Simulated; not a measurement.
A generator proposed this cell of Al3Cu.

Space group P-6m2 (No. 187). a = 2.779 Å, b = 2.779 Å, c = 8.920 Å, α = 90.00°, β = 90.00°, γ = 120.00°
| atom | site | symmetry | x | y | z |
| --- | --- | --- | --- | --- | --- |
| Al | 1b | -6m2 | 0.0000 | 0.0000 | 0.5000 |
| Al | 2h | 3m. | 0.3333 | 0.6667 | 0.2500 |
| Cu | 1a | -6m2 | 0.0000 | 0.0000 | 0.0000 |

Computed with DFT PBE, scalar-relativistic, plane waves, PAW. Settings: cutoff 420 eV, Γ-centred mesh 6×6×2 on the computed 4-atom cell, Gaussian smearing of 0.10 eV; no spin polarisation.

Formation energies are uncorrected and refer to the elements' standard structures at the same level.

Question: What does a single point on this coarse mesh give?

Answer: The pressure is 1.4 GPa (the mean over three directions, positive in compression), the largest force is 1.04 eV/Å, and the energy is −0.01 eV/atom against the elements. The shortest distance is 2.75 Å.

Question: How much does it gain on relaxing, and where does it end?

Answer: Relaxing gains under 0.1 eV/atom (the start's value is from the coarse mesh, so the gain is rough) in 9 ionic steps and ends at −0.02 eV/atom on the finer mesh. The symmetry stays P-6m2 (No. 187). The volume per atom grows by 2.0 %, from 14.9 to 15.2 Å³. The shortest distance goes from 2.75 Å (Al–Cu and Al–Al) to 2.61 Å (Al–Cu). Conventional cell: a = 2.818 Å, c = 8.848 Å. Al on a site of symmetry -6m2 is surrounded by 12 Al at 2.82–2.88 Å; Al on a site of symmetry 3m is surrounded by 3 Cu at 2.61 Å and 9 Al at 2.82–2.88 Å; around Cu lie 6 Al at 2.61 Å and 6 Cu at 2.82 Å.

The last run used an 18×18×6 mesh (in the run's order of axes) for its 4-atom cell and Gaussian smearing of 0.10 eV. For metals, differences of a few meV/atom aren't resolved. The relaxation can't lower the symmetry of the start. A structure relaxed within its symmetry needn't be a true minimum. Another cell of Al3Cu relaxed alike, in R-3m, lies 36 meV/atom lower, so this cell isn't the stable form at this level.

Wall time of the runs with 4 atoms in the input, where recorded: PBE single point, 9 s; PBE cell relaxation (3 runs), 26 s to 6.6 min each. They ran on one thread of Intel Xeon at 2.5 GHz (Skylake/Cascade Lake). Launch command: `dft run input.yaml --threads 1 --pin off --max-ram 2560MiB --backend cpu --events-out ev --progress --plain --runs-dir out`. This isn't a like-for-like benchmark. The hosts were shared with other jobs. The program was a development build.
